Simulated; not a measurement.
A run on an ordered 8-atom cell of InGaN2 on the wurtzite lattice (Cm) left the output below. It starts from the PBE minimum.

Structure:
```cif
data_structure
_symmetry_space_group_name_H-M 'P 1'
_symmetry_Int_Tables_number 1
_cell_length_a 6.5034
_cell_length_b 6.5034
_cell_length_c 5.9085
_cell_angle_alpha 117.411
_cell_angle_beta 117.411
_cell_angle_gamma 30.196
_cell_volume 110.48
loop_
_atom_site_label
_atom_site_type_symbol
_atom_site_fract_x
_atom_site_fract_y
_atom_site_fract_z
_atom_site_occupancy
Ga1 Ga 0.99660 0.99660 0.33253 1
Ga2 Ga 0.25470 0.25470 0.91689 1
N1 N 0.81310 0.81310 0.13227 1
N2 N 0.07290 0.07290 0.71674 1
In1 In 0.50527 0.50527 0.83565 1
In2 In 0.74597 0.74597 0.41500 1
N3 N 0.31147 0.31147 0.66272 1
N4 N 0.54999 0.54999 0.23821 1
```

Abridged output:
```
Pseudopotential: Ga, paw, valence charge 13, recommended cutoff 500 eV (meta_gga)
Pseudopotential: N, paw, valence charge 5, recommended cutoff 500 eV (meta_gga)
Pseudopotential: In, paw, valence charge 13, recommended cutoff 500 eV (meta_gga)
Functional definition: r2SCAN
Crystal: 8 atoms, lattice volume = 110.478 Å³
Basis set: ecut = 500 eV, 2803 PW (Γ)
Bands: 44, of which v1, the nominal top of the filled ones, is band 36 counted from 1 (35 counted from 0)
Symmetry: 2 space group operations
Space group: Cm (ITA 8)
k-points: 78 of 256 (time reversal used)
preconditioner: auto → Resta (q_TF=auto, 2.540 Å⁻¹)  ε∞=4.4  [insulator: Δε(μ)=0.664 eV  σ=0.020 eV  ℏωp=30.0 eV]
SCF 1 converged in 8 iterations: F = -20345.899662 eV  dr2 = 1.16e-8
relax step 1: F+E_penalty+E_count = -20345.89966226 eV  max|allowed force component| = 7.262e-2 eV/Å  Δτ_max = 0.0000 Å  P = -4.838 GPa  Ω = 110.478 Å³
SCF 2 converged in 7 iterations: F = -20345.951189 eV  dr2 = 1.75e-7
relax step 2: F+E_penalty+E_count = -20345.95118912 eV  max|allowed force component| = 1.446e-1 eV/Å  Δτ_max = 0.0073 Å  P = -0.511 GPa  Ω = 107.418 Å³
SCF 3 converged in 5 iterations: F = -20345.954689 eV  dr2 = 5.43e-7
relax step 3: F+E_penalty+E_count = -20345.95468867 eV  max|allowed force component| = 2.106e-2 eV/Å  Δτ_max = 0.0093 Å  P = +0.008 GPa  Ω = 107.027 Å³
SCF 4 converged in 5 iterations: F = -20345.954731 eV  dr2 = 1.25e-8
relax step 4: F+E_penalty+E_count = -20345.95473073 eV  max|allowed force component| = 5.297e-3 eV/Å  Δτ_max = 0.0011 Å  P = +0.003 GPa  Ω = 107.030 Å³
SCF 5 converged in 5 iterations: F = -20345.954732 eV  dr2 = 4.76e-10
relax step 5: F+E_penalty+E_count = -20345.95473232 eV  max|allowed force component| = 4.166e-4 eV/Å  Δτ_max = 0.0003 Å  P = +0.000 GPa  Ω = 107.031 Å³
SCF 6 converged in 6 iterations: F = -20345.953418 eV  dr2 = 2.46e-11
relax step 6: F+E_penalty+E_count = -20345.95341829 eV  max|allowed force component| = 4.237e-4 eV/Å  Δτ_max = 0.0000 Å  P = -0.006 GPa  Ω = 107.031 Å³  (SCF on a basis re-selected at this cell)
SCF converged after 6 iterations
Free energy (F): -20345.953418 eV
Fermi energy:    9.913658 eV
--- Stress (GPa, compression-positive) ---
       -0.005767       0.000000       0.000370
        0.000000      -0.006179       0.000000
        0.000370       0.000000      -0.005446
  P = ⅓ Tr σ = -0.0058 GPa (-0.058 kbar)
--- Relaxed structure (5 steps of the walk, 5 accepted, 1 SCFs on fresh bases) ---
  F+E_penalty+E_count = -20345.95341829 eV   max|allowed force component| = 4.237e-4 eV/Å
  cell:  # Å, volume = 107.0310 Å³
    - [6.212596, -1.675903, -0.041247]
    - [6.212596, 1.675903, -0.041247]
    - [-2.761599, 0.000000, 5.158269]
  atoms:
    - { symbol: Ga, position: [0.996413, 0.996413, 0.332411] }
    - { symbol: Ga, position: [0.254925, 0.254925, 0.917058] }
    - { symbol: N, position: [0.812921, 0.812921, 0.132078] }
    - { symbol: N, position: [0.073219, 0.073219, 0.716240] }
    - { symbol: In, position: [0.505605, 0.505605, 0.835750] }
    - { symbol: In, position: [0.745807, 0.745807, 0.414969] }
    - { symbol: N, position: [0.311590, 0.311590, 0.663356] }
    - { symbol: N, position: [0.549522, 0.549522, 0.238140] }
```

Question: Which of these blocks stood in the input: relax, gw, phonons, dielectric, magnetization (spin_orbit)?

Answer: relax. The relax steps with a changing cell volume need the relax block with cell.

Question: Which k mesh was typed?

Answer: 8×8×4, Γ-centred. The answer isn't unique; the calculation gave this one.

Question: How were the bands filled?

Answer: With smearing of width σ = 0.02 eV (Fermi-Dirac in this run).

Run as `dft run input.yaml --threads 4 --pin off --max-ram 6451MiB --backend cpu --events-out ev --progress --plain --runs-dir out`.

Question: What wall time did it need on 4 threads of AMD EPYC 9B45 (Zen 5), with other jobs on the host, and what peak of host memory did it reach?

Answer: About 30 s, with a peak of 1.1 GiB.

No spin polarisation and no zero-point or thermal motion; the cell was built from a prototype and may be hypothetical.
